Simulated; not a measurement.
This is a field-response calculation (clamped ions) with a plane-wave code on Al₂GaN₃ as one 6-atom ordering (P3m1) on the zincblende lattice; the level of theory is r2SCAN. Cell and atoms come from a relaxation with r2SCAN.

```yaml
crystal:
  lattice:
    - [3.1202754163, 0.0, 0.0]
    - [-1.5601377082, 2.7022377773, 0.0]
    - [0.0, 0.0, 7.6444075454]
  atoms:
    - { symbol: Al, position: [0.0, 0.0, -0.0026167185] }
    - { symbol: Al, position: [0.6666666667, 0.3333333333, 0.6688199758] }
    - { symbol: Ga, position: [0.3333333333, 0.6666666667, 0.3337842883] }
    - { symbol: "N", position: [0.6666666667, 0.3333333333, 0.9166639002] }
    - { symbol: "N", position: [0.3333333333, 0.6666666667, 0.58969062] }
    - { symbol: "N", position: [0.0, 0.0, 0.2436579342] }
kpoints:
  mp_grid: { grid: [9, 9, 4] }
hamiltonian:
  xc: r2scan
scf:
  occupations: { method: fixed }
dielectric: {}
```

Some lines of the output have been replaced by numbered gaps.
```
Functional definition: r2SCAN
Crystal: 6 atoms, lattice volume = 64.456 Å³
Basis set: ecut = 500 eV, 1647 PW (Γ)
Bands: 23, of which v1, the nominal top of the filled ones, is band 17 counted from 1 (16 counted from 0)
Symmetry: 6 space group operations
k-points: 95 of 324 (irreducible under 2 space group operations, time reversal used)
preconditioner: auto → none  [insulator: Δε(μ)=3.568 eV  ℏωp=27.0 eV]
SCF 1 converged in 11 iterations: F = -6033.220817 eV  dr2 = 2.34e-11
SCF 1 converged in 4 iterations: F = -6033.203678 eV  dr2 = 1.47e-8
SCF converged after 11 iterations
Free energy (F): -6033.220817 eV
Fermi energy:    7.948075 eV
--- Per-component energies (eV) ---
  E_band       = -3.211037
  E_kinetic    = 567.902201
  E_local      = -3195.856824
  E_nonlocal   = 584.858931
  E_hartree    = 1450.021675
  E_xc         = -319.466738
  E_vxc        = -381.947754
  E_paw        = -3341.933078
  E_vpaw       = -498.860757
  E_vtau       = 20.649762
  E_ewald      = -1777.885031
  E_core_change = -0.861980
--- Dielectric response (ions clamped): 3 representative field directions + reference, inside a basis on a mesh of 400 k-points ---
  ε∞ (high-frequency dielectric tensor):
        4.608938     0.000000     0.000000
        0.000000     4.608938     0.000000
        0.000000     0.000000     4.594572
  Born effective charges Z* (e; rows j = field, columns β = displacement):
    site 0:
[1]
    site 1:
[2]
    site 2:
[3]
    site 3:
[4]
    site 4:
[5]
    site 5:
[6]
  ε∞ is read to err by 1.6e-2, Z* by 1.5e-2 e
```

Q: What stood in the gaps? They hold the Born charges.

A:
```
[1]
         2.54043    0.00000    0.00000
         0.00000    2.54043    0.00000
         0.00000    0.00000    2.79389
[2]
         2.54859    0.00000    0.00000
         0.00000    2.54859    0.00000
         0.00000    0.00000    2.57315
[3]
         2.62928    0.00000    0.00000
         0.00000    2.62928    0.00000
         0.00000    0.00000    2.36839
[4]
        -2.56268    0.00000    0.00000
         0.00000   -2.56268    0.00000
         0.00000    0.00000   -2.71922
[5]
        -2.49534    0.00000    0.00000
         0.00000   -2.49534    0.00000
         0.00000    0.00000   -2.52648
[6]
        -2.66027    0.00000    0.00000
         0.00000   -2.66027    0.00000
         0.00000    0.00000   -2.48972
```

The electronic dielectric tensor ε∞ is 4.61 along x and y, 4.59 along z. Born charges, averaged over directions: Al +2.56 to +2.62, Ga +2.54, N -2.61 to -2.51 e.

Command: `dft run input.yaml --threads 4 --pin off --max-ram 6451MiB --backend cpu --events-out ev --progress --plain --runs-dir out`.

Q: What wall time did it need on 4 threads of Arm Neoverse V1 (shared host), load about 0.9 per core, and what peak of host memory did it reach?

A: About 2.2 min, with a peak of 1.4 GiB.

No spin polarisation and no zero-point or thermal motion; the cell was built from a prototype and may be hypothetical.

The runs are scalar-relativistic, without spin-orbit coupling.
